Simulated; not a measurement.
Sc₂Ga₅As under compression: one row to predict

The cell was found from a proposed guess, not taken from experiment.

All numbers below come from DFT PBE, scalar-relativistic, plane waves, PAW. Cutoff 420 eV, Γ-centred 8×8×2 mesh (16-atom cell), Gaussian smearing of 0.10 eV, no spin polarisation.

```cif
data_structure
_symmetry_space_group_name_H-M 'P4/nmm:1'
_symmetry_Int_Tables_number 129
_cell_length_a 4.0695
_cell_length_b 4.0695
_cell_length_c 17.8211
_cell_angle_alpha 90.000
_cell_angle_beta 90.000
_cell_angle_gamma 90.000
_cell_volume 295.13
loop_
_atom_site_label
_atom_site_type_symbol
_atom_site_symmetry_multiplicity
_atom_site_Wyckoff_symbol
_atom_site_fract_x
_atom_site_fract_y
_atom_site_fract_z
_atom_site_occupancy
Sc1 Sc 2 c 0.00000 0.50000 0.92505 1
Sc2 Sc 2 c 0.50000 0.00000 0.30425 1
Ga1 Ga 4 f 0.00000 0.00000 0.19593 1
Ga2 Ga 2 c 0.00000 0.50000 0.32011 1
Ga3 Ga 4 f 0.50000 0.50000 0.57190 1
As1 As 2 c 0.00000 0.50000 0.07638 1
```

The cell was set to several volumes, with shape and atoms relaxed at each where symmetry leaves them free. Pressure is positive in compression, and energies count from the lowest row. No row has a gap on its mesh.

| row | V (Å³/atom) | P (GPa) | ΔE (meV/atom) |
| --- | --- | --- | --- |
| 1 | 16.232 | 11.97 | 73.4 |
| 2 | 16.786 | 8.18 | 38.8 |
| 3 | 17.339 | ? | ? |
| 4 | 17.892 | 2.29 | 3.8 |
| 5 | 18.446 | -0.01 | 0.0 |
| 6 | 18.999 | -1.95 | 3.5 |
| 7 | 19.552 | -3.60 | 13.2 |
| 8 | 20.290 | -5.40 | 34.2 |

**Question.** Find B = −V·ΔP/ΔV from rows 4 and 6 and from rows 1 and 2, and from the two its slope B′ and its value B0 at zero pressure.

**Answer.** Rows 4 and 6 give −(17.892 + 18.999)/2 × (-1.95 − (2.29))/(18.999 − 17.892) = 70.6 GPa at a mean pressure of 0.17 GPa. Rows 1 and 2 give −(16.232 + 16.786)/2 × (8.18 − (11.97))/(16.786 − 16.232) = 112.9 GPa at a mean pressure of 10.07 GPa. So B′ = (112.9 − 70.6)/(10.07 − (0.17)) = 4.27 and B0 = 70.6 − 4.27 × (0.17) = 69.9 GPa. A third-order Birch–Murnaghan fit to all the energies gives B0 = 70.4 GPa and B′ = 4.4.

**Question.** Estimate the pressure and energy of row 3.

**Answer.** From row 5, V0 = 18.446 × (1 + (-0.01)/69.9) = 18.443 Å³/atom. Murnaghan's form P = (B0/B′)·[(V0/V)^B′ − 1] gives (69.9/4.27) × [(18.443/17.339)^4.27 − 1] = 4.94 GPa; the computed pressure is 4.99 GPa, so the estimate is off by -0.05 GPa. The work of compression from row 4, with the mean of the two pressures, gives ΔE = 3.8 + (4.94 + 2.29)/2 × (17.892 − 17.339)/160.2 × 1000 = 16.3 meV/atom (1 eV/Å³ = 160.2 GPa); the computed value is 16.3 meV/atom.

All volumes keep the k mesh of the relaxed cell. Symmetry constrained the relaxation, so the result can be a saddle point.

Wall times with 16 atoms in the input, where recorded: PBE cell relaxation (2 runs), 2.4 to 8 min each; PBE fixed-volume relaxation (7 runs), 5 to 7 min each. They ran on one thread of Intel Xeon at 2.7 GHz. Launch command: `dft run input.yaml --threads 1 --pin off --max-ram 2560MiB --backend cpu --events-out ev --progress --plain --runs-dir out`. The times give a sense of scale, and aren't a controlled comparison. The hosts were shared with other jobs. The program was a development build.
